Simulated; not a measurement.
**LaRu2Si2 (ThCr2Si2 type): a single-point run**

Aim: a sound single-point run of LaRu2Si2 (ThCr2Si2 type). The structure is shown as the input types it.

Computed with an electronic-structure code (DFT PBE, scalar-relativistic, plane waves, PAW, unless a step's input says otherwise).

1 further run of the same task is left out (it didn't finish).

### 1 The system as given

It takes space group I4/mmm (No. 139, tetragonal). The conventional cell has a = 2.967 Å, b = 2.967 Å, c = 6.998 Å, α = 90.00°, β = 90.00°, γ = 90.00°. La (site symmetry 4/mmm) is surrounded by 8 Ru at 2.29 Å and 10 Si at 2.31 to 2.53 Å. Around Ru (site symmetry -4m2) lie 4 Si at 1.67 Å. Si (site symmetry 4mm) is surrounded by 4 Ru at 1.67 Å and 1 Si at 1.95 Å and 4 La at 2.31 Å.

Coordinates:

```cif
data_structure
_symmetry_space_group_name_H-M 'I4/mmm'
_symmetry_Int_Tables_number 139
_cell_length_a 2.9673
_cell_length_b 2.9673
_cell_length_c 6.9976
_cell_angle_alpha 90.000
_cell_angle_beta 90.000
_cell_angle_gamma 90.000
_cell_volume 61.61
loop_
_atom_site_label
_atom_site_type_symbol
_atom_site_symmetry_multiplicity
_atom_site_Wyckoff_symbol
_atom_site_fract_x
_atom_site_fract_y
_atom_site_fract_z
_atom_site_occupancy
La1 La 2 a 0.00000 0.00000 0.00000 1
Ru1 Ru 4 d 0.00000 0.50000 0.25000 1
Si1 Si 4 e 0.00000 0.00000 0.36096 1
```

### 2 Input and run

Input file input.yaml:

```yaml
crystal:
  lattice:
    - [-1.48366476, 1.48366476, 3.49881261]
    - [1.48366476, -1.48366476, 3.49881261]
    - [1.48366476, 1.48366476, -3.49881261]
  atoms:
    - { symbol: La, position: [0.0, 0.0, 0.0] }
    - { symbol: Ru, position: [0.75, 0.25, 0.5] }
    - { symbol: Ru, position: [0.25, 0.75, 0.5] }
    - { symbol: Si, position: [0.3609647, 0.3609647, 0.0] }
    - { symbol: Si, position: [0.6390353, 0.6390353, 0.0] }
basis:
  ecutwfc: 420
  ecutrho_ratio: 4
kpoints:
  mp_grid: { grid: [10, 10, 10] }
hamiltonian:
  xc: pbe
scf:
  occupations: { method: gaussian, width: 0.05 }
  max_iter: 50
output:
  forces: true
  stress: true
```

Run with:

```bash
> dft run input.yaml --threads 4 --pin off --max-ram 8192MiB --backend cpu --events-out ev --progress --plain --runs-dir out
```

Q: Will this input give a usable result? If not, why, and what should change?

The run converged and reported no error. It gives a pressure of 1367 GPa and a largest force of 42.7 eV/Å, which is large; a structure far from rest gives such values too, whatever the setting.

All distances are much too short, so cores begin to overlap. The shortest distance in the input is 1.67 Å, between atoms 2 (Ru) and 4 (Si).

The cure: restore the intended size.

Of two timed runs behind this (inputs of 5 atoms), the shorter took 3.5 s of wall time and the longer 31 s, on 4 threads of Arm Neoverse V1. For example: PBE single point, 31 s. The hosts were shared, and the program was a development build.
